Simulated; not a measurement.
This input for YSb in the rocksalt structure was spoiled on purpose:

```yaml
crystal:
  lattice:
    - [0.0, 3.1011371727, 3.1011371727]
    - [3.1011371727, 0.0, 3.1011371727]
    - [3.1011371727, 3.1011371727, 0.0]
  atoms:
    - { symbol: "Y", position: [0.5, 0.5, 0.5] }
    - { symbol: Sb, position: [0.0, 0.0, 0.0] }
basis:
  ecutwfc: 420
  ecutrho_ratio: 4
kpoints:
  mp_grid: { grid: [10, 10, 10] }
hamiltonian:
  xc: pbe
scf:
  occupations: { method: gaussian, width: 0.05 }
  max_iter: 5
output:
  forces: true
  stress: true
```

Launched as:
```sh
dft run input.yaml --threads 2 --pin off --max-ram 2662MiB --backend cpu --events-out ev --progress --plain --runs-dir out
```

Task: What is wrong with it?

Result: Too few SCF iterations. Against the sound input: scf.max_iter: 5.

What the program printed:

SCF trace (energy estimate counted from the last row):
| iteration | ΔE (eV) | density residual (eV) |
| --- | --- | --- |
| 1 | -8.7e-04 | 8.57e-4 |
| 2 | -1.2e-05 | 3.04e-4 |
| 3 | 4.6e-05 | 3.04e-5 |
| 4 | -1.0e-06 | 3.31e-6 |
| 5 | 0.000 | 4.10e-7 |

```
Error: did not converge after 5 iterations: dr2 = 4.10e-7 (threshold 1.00e-7), under the density mixer `msr1`, which `scf.mixing.algorithm: auto` chose by the deck's other keys (type `scf.mixing.algorithm: msr1` to keep it); raise `scf.max_iter`, which need not help a stalled SCF, or adjust the mixing (`scf.mixing`) or, under a smearing, its width (`scf.occupations.width`, in either direction: another width is another result); this SCF holds its density and magnetisation to the symmetry operations that it keeps, and cannot end on a state that breaks one of them: if the state sought breaks one, re-run with `crystal.symmetry.detect: false`, without `crystal.symmetry.time_reversal: true`, on a non-collinear deck whose state breaks time reversal, with `crystal.symmetry.time_reversal: false` beside it (there exact exchange or a DFT+U term alone can polarise the run; a magnetic state wants starting …
```

The run ended without convergence. It ran for 1.1 s on 2 threads of Arm Neoverse V1, on a shared host, peak memory 0.32 GiB. The run before the change (PBE, 420 eV, 10×10×10 mesh) gave:

| run | P (GPa) | gap on the mesh (eV) | cell moment (μB) | largest force component (eV/Å) |
| --- | --- | --- | --- | --- |
| sound | 0.1 | metal | – | 0.000 |

The start was a prototype's sites filled with these elements; the Crystallography Open Database holds the compound in this structure.
